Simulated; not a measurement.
**In started on an O site in bixbyite In2O3, 80 atoms, charge +3**

Level of theory: DFT, PBEsol, PAW, plane waves.

Command:

```sh
dft run in.yaml --threads 8 --pin off --max-ram 118750MiB --runs-dir r --events-out ev --progress --plain --backend cuda --devices 0,
```

The input less its lattice and atoms:

```yaml
crystal:
  symmetry: { detect: false }
kpoints:
  mp_grid: { grid: [1, 1, 1], shift: [0.25, 0.25, 0.25] }
hamiltonian:
  xc: pbesol
total_charge: 3
scf:
  occupations: { method: fermi_dirac, width: 0.01 }
relax:
  f_tol: 0.03
  max_steps: 80
  escape_saddle: false
  adjacent_minimum: "off"
output:
  forces: true
  eigenvalues: true
  populations: true
  charged_corrections: { epsilon: 9 }
```

Start:

```xyz
80
Lattice="10.1614 0.0000 0.0000 0.0000 10.1614 0.0000 0.0000 0.0000 10.1614" Properties=species:S:1:pos:R:3 pbc="T T T"
In    2.5812    2.4966    2.5283
In    4.7331    0.0023    2.5375
In    0.3341   10.1599    7.6185
In    2.5386    4.7172    0.0066
In    7.6058    0.3411   10.1369
In   10.1593    2.5486    4.7398
In   10.1406    7.6107    0.3737
In    0.3504    5.0859    2.5545
In    2.5670    0.3562    5.1130
In    5.0805    2.5544    0.3445
In    6.2193    3.5382    3.8881
In    5.4125    5.0487    2.5396
In    7.6479    5.4405    0.0036
In    2.5470    9.8026   10.1608
In    5.0728    2.5393    5.4420
In    5.4120    0.0012    7.6401
In    9.8180    0.0142    2.5079
In    7.6413    2.5159    2.5399
In    7.6066    4.7816    5.0928
In    2.5227    5.4183    5.0455
In   10.1373    7.6475    5.4360
In    0.0324    2.5246    9.8331
In    2.5254    7.6201    2.5862
In    5.1083    7.6187    4.7314
In    2.5560    2.5592    7.6070
In    4.7276    5.0729    7.6610
In    7.6411    7.6085    7.6633
In    2.5353    7.5649    7.6075
In    7.5951    7.6140    2.5369
In    7.5932    2.5476    7.6367
In    9.8104    5.0837    7.5994
In    7.6007    9.8086    5.0839
In    5.0888    7.6131    9.7957
O     3.9771    1.5448    3.9077
O     1.1345    1.5623    6.2928
O     3.8964    3.9739    1.5541
O     3.8747    6.1771    3.5312
O     6.2960    1.1332    1.5822
O     1.5642    3.8837    4.0094
O     3.5014    3.8702    6.1744
O     1.5509    6.2520    1.0934
O     1.0939    3.5240    1.2238
O     1.2363    1.0926    3.5042
O     3.4827    1.1541    1.1226
O     6.1892    6.6706    1.1775
O     3.9318    8.5867    1.1877
O     8.6017    8.9692    1.1335
O     6.6216    3.8902    1.1024
O     9.0024    1.1353    8.5882
O     6.6640    1.1847    6.1965
O     8.5694    1.2245    3.9398
O     3.8590    1.1147    6.6587
O     9.0500    3.5139    6.3081
O     9.0015    1.5753    1.2012
O     8.9667    3.9661    3.5461
O     8.9862    6.2043    1.5651
O     1.1166    8.5933    8.9514
O     1.1563    6.1981    6.6535
O     1.1863    3.9504    8.6250
O     1.1662    6.6630    3.8926
O     6.3255    9.0701    3.5175
O     1.2075    9.0556    1.5783
O     3.5000    8.9638    3.9633
O     1.5858    8.9456    6.2269
O     3.5124    6.2738    9.0141
O     3.9676    3.5273    8.9841
O     6.2115    1.5974    9.0240
O     1.5868    1.2205    9.0571
O     9.0547    6.6907    8.9762
O     8.9638    9.0407    6.6629
O     6.6653    8.9375    9.0064
O     6.1796    8.5976    6.2841
O     3.9573    6.6705    6.2944
O     9.0378    8.5837    3.8615
O     6.2614    6.1916    8.5832
O     6.2777    3.9411    6.6686
O     3.9024    9.0695    8.6198
O     8.5987    6.2775    6.2335
O     6.6612    6.2957    3.9389
O     8.6031    3.8393    9.0392
```

Steps:

```csv
step,energy less the first (eV),largest force component (eV/Å)
start,0.000,8.832
1,-6.667,4.121
2,-9.461,1.317
3,-10.505,0.726
4,-10.847,0.672
5,-11.178,0.588
6,-11.476,0.534
7,-11.780,0.373
8,-11.959,0.115
9,-11.965,0.093
10,-11.970,0.028
```

End:

```
In O
1.0
    10.16144    0.00000    0.00000
     0.00000   10.16144    0.00000
     0.00000    0.00000   10.16144
In O
33 47
Direct
  0.23566 0.24142 0.24599
  0.46524 0.98741 0.24742
  0.03494 0.99732 0.75104
  0.24613 0.46883 0.99845
  0.75924 0.02923 0.99329
  0.00101 0.24989 0.47192
  0.00201 0.74984 0.03399
  0.03716 0.50449 0.25298
  0.24754 0.03046 0.50519
  0.49894 0.24686 0.02543
  0.53559 0.28230 0.31428
  0.52620 0.53831 0.22888
  0.75455 0.53773 0.99740
  0.25028 0.96420 0.99982
  0.49203 0.24442 0.57041
  0.53615 0.99416 0.75253
  0.96850 0.99503 0.25372
  0.78827 0.25885 0.22957
  0.75405 0.47259 0.50509
  0.24850 0.53252 0.50172
  0.00124 0.75130 0.53654
  0.00390 0.25082 0.95997
  0.24548 0.75383 0.25372
  0.49948 0.75109 0.47001
  0.24432 0.24999 0.75491
  0.46598 0.50477 0.75183
  0.75219 0.75147 0.74925
  0.24908 0.74842 0.75107
  0.75709 0.75091 0.25344
  0.75480 0.25072 0.75117
  0.96700 0.50296 0.75113
  0.75077 0.96908 0.49951
  0.49975 0.75291 0.96033
  0.38941 0.15541 0.38721
  0.11017 0.15347 0.62055
  0.39415 0.37737 0.17322
  0.37887 0.61594 0.34580
  0.61181 0.13151 0.17671
  0.15342 0.38006 0.38993
  0.34166 0.38262 0.61929
  0.15729 0.61757 0.11244
  0.10961 0.34717 0.11717
  0.11742 0.10605 0.35052
  0.34790 0.11497 0.11270
  0.61964 0.67009 0.10921
  0.38938 0.84039 0.11754
  0.84667 0.88343 0.11159
  0.65625 0.39038 0.11848
  0.88491 0.11071 0.84242
  0.65490 0.11754 0.61600
  0.84655 0.12283 0.38606
  0.37712 0.10381 0.66587
  0.89027 0.34855 0.61938
  0.90167 0.14636 0.10932
  0.88063 0.39624 0.35048
  0.88468 0.61065 0.15547
  0.11100 0.84502 0.88330
  0.11841 0.60929 0.65523
  0.11741 0.39267 0.84631
  0.10995 0.65523 0.38510
  0.61922 0.88627 0.34542
  0.11853 0.89021 0.15483
  0.34612 0.88503 0.39232
  0.15476 0.88022 0.61251
  0.34631 0.61783 0.89202
  0.38816 0.34879 0.88708
  0.61597 0.15119 0.88738
  0.15555 0.11714 0.89253
  0.89191 0.65613 0.88178
  0.88181 0.89238 0.65394
  0.65703 0.88196 0.88943
  0.61169 0.84600 0.61714
  0.38914 0.65316 0.61759
  0.89097 0.84680 0.38519
  0.61951 0.61034 0.84447
  0.61914 0.39219 0.65091
  0.38217 0.88885 0.84567
  0.84674 0.62112 0.61061
  0.65131 0.60921 0.38590
  0.84569 0.38163 0.89245
```

The run converged.

Time: 14 s of wall time on one NVIDIA GB300 with 8 processor threads, on a host shared with other runs; peak host memory 2.1 GiB.

Question: How much energy did the relaxation gain, and which atom moved most?

Answer: 11.97 eV in 10 steps, from a start with small random displacements; atom 11 (In) moved 1.24 Å, the median atom 0.05 Å (drift of the whole cell removed).

The one k point has no symmetry partners, which can distort the end along one axis.
